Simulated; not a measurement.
The calculation used DFT PBE, scalar-relativistic, plane waves, PAW. Cutoff 420 eV, Γ-centred meshes of about 0.25 Å⁻¹ or finer for metals and 0.3 Å⁻¹ for insulators (2π included), Gaussian smearing. No spin polarisation.

This relaxed KZnI3 cell comes from a structure search over trial cells.

```cif
data_structure
_symmetry_space_group_name_H-M 'R3:H'
_symmetry_Int_Tables_number 146
_cell_length_a 7.9733
_cell_length_b 7.9733
_cell_length_c 14.4865
_cell_angle_alpha 90.000
_cell_angle_beta 90.000
_cell_angle_gamma 120.000
_cell_volume 797.58
loop_
_atom_site_label
_atom_site_type_symbol
_atom_site_symmetry_multiplicity
_atom_site_Wyckoff_symbol
_atom_site_fract_x
_atom_site_fract_y
_atom_site_fract_z
_atom_site_occupancy
K1 K 3 a 0.33333 0.66667 0.66109 1
Zn1 Zn 3 a 0.33333 0.66667 0.16044 1
I1 I 9 b 0.33490 0.98648 0.16023 1
```

Task: Does it survive phonon and random-displacement tests?

Result: As far as tested, yes. The phonons at Γ show no imaginary mode. After random moves of the atoms it relaxes back. Other q points weren't tested. The optical modes at Γ run from 9 to 212 cm⁻¹ without the long-range field that lifts LO modes in polar insulators. K is surrounded by 6 I at 3.63–3.64 Å; around Zn lie 3 I at 2.54 Å; I has 1 Zn at 2.54 Å and 2 K at 3.63–3.64 Å.

Spin–orbit coupling, which can matter for I, is left out.

Wall time of the runs, where recorded: PBE cell relaxation (5 atoms), 9.2 min on one thread; PBE phonon run, 12 min on 3 threads. They ran on Arm Neoverse V2. Launch command of the longer: `dft run input.yaml --threads 3 --pin off --max-ram 7680MiB --backend cpu --events-out ev --progress --plain --runs-dir out`. Each time covers all that its run computed. The hosts were shared, and the program was a development build.
